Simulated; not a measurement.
**Levels of theory for In3PN2 (ordering on zincblende)**

All numbers come from a PAW code. These are computed values for a non-magnetic cell that may be hypothetical; none is a measurement.

In3PN2, ordered on the zincblende lattice (I-4m2) with 6 atoms a cell, relaxed with r2SCAN. N has 4 In at 2.20–2.22 Å; In has 4 N at 2.20 Å; In has 2 N at 2.22 Å and 2 P at 2.49 Å; P has 4 In at 2.49 Å.

Space group I-4m2 (No. 119). a = 3.774 Å, b = 3.774 Å, c = 15.627 Å, α = 90.00°, β = 90.00°, γ = 90.00°

| atom | site | symmetry | x | y | z |
| --- | --- | --- | --- | --- | --- |
| N | 4e | 2mm. | 0.0000 | 0.0000 | 0.1781 |
| In | 2c | -4m2 | 0.0000 | 0.5000 | 0.2500 |
| In | 4f | 2mm. | 0.5000 | 0.0000 | 0.3964 |
| P | 2b | -4m2 | 0.5000 | 0.5000 | 0.0000 |

Relaxed lattice by functional, symmetry kept:
```tsv
functional	k mesh	a (Å)	c (Å)	volume (Å³/atom)
PBE	10×10×10	3.801	15.867	19.11
r2SCAN	8×8×8	3.774	15.627	18.55
```

On this one geometry the levels give:
```json
{"level": "PBE", "k mesh": "10×10×10", "gap (eV)": "none (overlap 0.02)", "kind": "–", "edges": "–", "least direct gap (eV)": "–"}
{"level": "PBE+SOC", "k mesh": "10×10×10", "gap (eV)": "none (overlap 0.01)", "kind": "–", "edges": "–", "least direct gap (eV)": "–"}
{"level": "r2SCAN", "k mesh": "10×10×10", "gap (eV)": "none (overlap 0.03)", "kind": "–", "edges": "–", "least direct gap (eV)": "–"}
```
All runs use a smearing of 0.02 eV.
Wave cutoffs: 420 eV, 500 eV (r2SCAN).
Points off the special ones are mesh points or PBE's searched band edges, reused at the other levels.

With r2SCAN the bands overlap by 0.03 eV (counted from 1, band 27 peaks at S and band 28 bottoms out at Γ–M (0.20 of the way from Γ)): no gap. With PBE+SOC the bands overlap by 0.01 eV (counted from 1, band 54 peaks at S and band 55 bottoms out at Γ–M (0.20 of the way from Γ)): no gap. With so small a gap spin-orbit coupling can invert the bands, which the size of the gap doesn't show: the edges may have crossed and parted again.

No level opens a gap, but no hybrid is among them, and semilocal functionals can close a real gap.

Only the levels marked +SOC include spin-orbit coupling.

Run times: 5 timed runs behind this (inputs of 6 atoms) took 16 s to 1.7 min of wall time each (median 59 s), on 4 threads of Arm Neoverse V1. Of these: PBE band structure, 16 s; r2SCAN single point, 28 s; r2SCAN relaxation, 59 s; PBE relaxation, 78 s. Launch command: `dft run input.yaml --threads 4 --pin off --max-ram 6451MiB --backend cpu --events-out ev --progress --plain --runs-dir out`. This isn't a like-for-like benchmark. The hosts were shared with other jobs. The program was a development build.
